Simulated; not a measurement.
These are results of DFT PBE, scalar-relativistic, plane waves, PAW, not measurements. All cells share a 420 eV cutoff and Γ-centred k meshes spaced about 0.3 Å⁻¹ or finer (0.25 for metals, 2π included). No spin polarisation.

These are static total energies at zero pressure.

Two forms of Al₃B₂W were relaxed alike.

1.

Space group Amm2 (No. 38). a = 3.026 Å, b = 3.370 Å, c = 14.059 Å, α = 90.00°, β = 90.00°, γ = 90.00°
| atom | site | symmetry | x | y | z |
| --- | --- | --- | --- | --- | --- |
| Al | 2b | mm2 | 0.5000 | 0.5000 | 0.3006 |
| Al | 2a | mm2 | 0.0000 | 0.0000 | 0.4115 |
| Al | 2b | mm2 | 0.5000 | 0.5000 | 0.0931 |
| B | 2a | mm2 | 0.0000 | 0.0000 | 0.0307 |
| B | 2b | mm2 | 0.5000 | 0.5000 | 0.4644 |
| W | 2a | mm2 | 0.0000 | 0.0000 | 0.1996 |

2.

Space group Amm2 (No. 38). a = 3.093 Å, b = 3.268 Å, c = 13.989 Å, α = 90.00°, β = 90.00°, γ = 90.00°
```tsv
atom	site	symmetry	x	y	z
Al	2a	mm2	0.0000	0.0000	0.1984
Al	2b	mm2	0.5000	0.5000	0.2998
Al	2b	mm2	0.5000	0.5000	0.0870
B	2a	mm2	0.0000	0.0000	0.0346
B	2b	mm2	0.5000	0.5000	0.4681
W	2a	mm2	0.0000	0.0000	0.4122
```

Question: Which arrangement of the elements on these sites is preferred, and by what margin?

Answer: Cell 2 is lower, by 19 meV/atom. The two share one framework of sites and differ in which element sits where. Cell 1 has space group Amm2 (No. 38), 11.9 Å³/atom and no gap on its mesh; cell 2 has space group Amm2 (No. 38), 11.8 Å³/atom and no gap. Counting B atoms around Al and W (those within 1.25 times the shortest such distance or 1.15 times the sum of covalent radii; the shortest distance is added where it is long for a bond; a slash parts the counts of unlike sites), cell 1 has Al 1/6/6 from 2.4 Å, W 1 and cell 2 has Al 1/6, W 6. Cell 1 and cell 2 both hold B–B chains. Both come from invented guesses. The lowest form computed isn't among them: it has space group Cm (No. 8), 12.1 Å³/atom and lies 72 meV/atom below the best shown.

For metals, differences of a few meV/atom aren't resolved. These runs have no spin–orbit coupling, which can matter for W. A magnetic state wasn't ruled out in cells without spin, among them Amm2 at 11.9 Å³/atom, Amm2 at 11.8 Å³/atom.

Wall-clock times, where recorded: PBE cell relaxation (8 runs, 6 atoms), 14 s to 3.7 min each on one thread; PBE phonon run, 2.7 min on 3 threads. They ran on Arm Neoverse V2. Launch command of the longest: `dft run input.yaml --threads 1 --pin off --max-ram 2560MiB --backend cpu --events-out ev --progress --plain --runs-dir out`. Each time covers all that its run computed. The hosts were shared with other jobs. The program was a development build.
